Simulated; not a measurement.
# LuBi (rocksalt): other levels of theory at one geometry

One table from this session's results is given with a row withheld; the runs are named, their logs left out.

Method: DFT at several levels, plane waves, PAW.

3 further runs of the same task are left out: 1 that didn't finish, 2 set aside as unsound or not needed.

## The structure to begin with

The structure is cubic, space group Fm-3m (No. 225). Conventional cell: a = 6.230 Å, b = 6.230 Å, c = 6.230 Å, α = 90.00°, β = 90.00°, γ = 90.00°. Lu (site symmetry m-3m) has 6 Bi at 3.12 Å as nearest neighbours. Around Bi (site symmetry m-3m) lie 6 Lu at 3.12 Å.

Coordinates:

```
CELL_PARAMETERS angstrom
0.00000 3.11514 3.11514
3.11514 0.00000 3.11514
3.11514 3.11514 0.00000
ATOMIC_POSITIONS crystal
Lu 0.50000 0.50000 0.50000
Bi 0.00000 0.00000 0.00000
```

This cell comes from an earlier session at PBE: 30.230 Å³/atom at 0.07 GPa, on a 10×10×10 mesh, no gap.

Levels to run: PBE+SOC; r²SCAN; PBEsol; LDA. Hardware: 2 threads of Arm Neoverse V2, shared host.

Set-up of the first run:

The input, input.yaml:

```yaml
crystal:
  lattice:
    - [0.0, 3.1151424816, 3.1151424816]
    - [3.1151424816, 0.0, 3.1151424816]
    - [3.1151424816, 3.1151424816, 0.0]
  atoms:
    - { symbol: Lu, position: [0.5, 0.5, 0.5] }
    - { symbol: Bi, position: [0.0, 0.0, 0.0] }
basis:
  ecutwfc: 420
  ecutrho_ratio: 4
kpoints:
  mp_grid: { grid: [10, 10, 10] }
hamiltonian:
  xc: pbe
scf:
  occupations: { method: gaussian, width: 0.05 }
output:
  forces: true
  stress: true
  eigenvalues: true
  populations: true
  hubbard: { sites: [{ species: Lu, l: f }] }
  dos: { projected: true, de: 0.02 }
  write_density: true
  write_potential: true
  elf: true
  volumetric_format: npy
magnetization:
  noncollinear: true
  spin_orbit: true
```

The run is started by

```
dft run input.yaml --threads 2 --pin off --max-ram 2662MiB --backend cpu --events-out ev --progress --plain --runs-dir out
```

Among the steps run: PBE+SOC; r²SCAN; PBEsol; LDA.

One of the session's tables, all rows but one given; the rest of the session is left out.

```
  level  pressure (GPa)
    PBE             0.1
    LDA            -4.7
 PBEsol               ?
PBE+SOC            -0.3
 r²SCAN            -0.8
```

**Question.** Estimate the row for PBEsol.

As computed: pressure (GPa): -2.7. In the column «pressure (GPa)» it lies between LDA (-4.7) and r²SCAN (-0.8).

The pressure runs from -4.7 GPa (LDA) to 0.1 GPa (PBE); a negative pressure means that level wants a smaller cell, a positive one a larger cell. Total energies of different levels have different zeros and can't be compared.

Wall time of the runs with 2 atoms in the input: LDA single point, 2.4 s; PBEsol single point, 2.5 s; r2SCAN single point, 6.8 s; PBE single point, 13 s; PBE single point with spin-orbit coupling, 20 s. They ran on 2 threads of Arm Neoverse V2. This isn't a like-for-like benchmark. The machines were shared, and the program was a development build.
